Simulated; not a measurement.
## Ta2I: from a trial structure to a relaxed crystal

All numbers below come from an electronic-structure code, DFT PBE, scalar-relativistic, plane waves, PAW. Cutoff 420 eV, Γ-centred k mesh, Gaussian smearing, no spin polarisation in the final step.

The start puts Ta2I on the sites of a reported MgGa2 cell (P6_3/mmc, No. 194), with I in place of Mg, Ta in place of Ga, at a guessed volume.

```
CELL_PARAMETERS angstrom
4.83920 0.00000 0.00000
-2.41960 4.19087 0.00000
0.00000 0.00000 7.77971
ATOMIC_POSITIONS crystal
Ta 0.33333 0.66667 0.45000
Ta 0.66667 0.33333 0.95000
Ta 0.33333 0.66667 0.05000
Ta 0.66667 0.33333 0.55000
I 0.00000 0.00000 0.25000
I 0.00000 0.00000 0.75000
```

Steps on the 6×6×2 mesh (6 atoms). 8 of 8 steps are shown, and the free energy counts from the last. Trial steps that were taken back and renewals of the plane-wave basis can be among the rows.

```tsv
step	ΔF (meV/atom)	V (Å³/atom)	P (GPa)	largest force component (eV/Å)
1	252.1	26.30	-9.54	0.569
2	119.2	23.71	-3.45	0.227
3	76.8	22.37	0.72	0.457
4	35.4	21.80	1.64	0.602
5	11.5	21.43	2.04	0.338
6	3.5	21.97	-0.61	0.013
7	-0.4	21.81	-0.20	0.001
8	0.0	21.81	-0.22	0.001
```

Steps on the 6×6×6 mesh (3 atoms). 4 of 5 steps are shown, and the free energy counts from the last.

| step | ΔF (meV/atom) | V (Å³/atom) | P (GPa) |
| --- | --- | --- | --- |
| 1 | 5.1 | 21.81 | -0.78 |
| 2 | 22.4 | 21.18 | 2.95 |
| 3 | 0.1 | 21.67 | -0.07 |
| 5 | 0.0 | 21.68 | -0.09 |

A final relaxation ran on a 12×12×14 mesh. The relaxed crystal, P6/mmm (No. 191):

Space group P6/mmm (No. 191). a = 4.883 Å, b = 4.883 Å, c = 3.147 Å, α = 90.00°, β = 90.00°, γ = 120.00°
```json
{"atom": "Ta", "site": "2c", "symmetry": "-6m2", "x": "0.3333", "y": "0.6667", "z": "0.0000"}
{"atom": "I", "site": "1b", "symmetry": "6/mmm", "x": "0.0000", "y": "0.0000", "z": "0.5000"}
```

```yaml
Volume_per_atom: 21.66 Å³
Density: 12.49 g/cm³
Energy_over_the_elements: 1.20 eV/atom
Gap_on_the_12×12×14_mesh: 0 eV (a metal)
```

Energies over the elements count from the elements' standard structures at the same level, with no empirical corrections.

The final run used a 12×12×14 mesh on its 3-atom cell and 0.10 eV smearing. For metals, differences of a few meV/atom aren't resolved. Spin–orbit coupling is left out.

A structure relaxed within its symmetry needn't be a true minimum.

Cost: 4 runs of about 2.6 core-minutes in all, on Arm Neoverse V2 (shared hosts).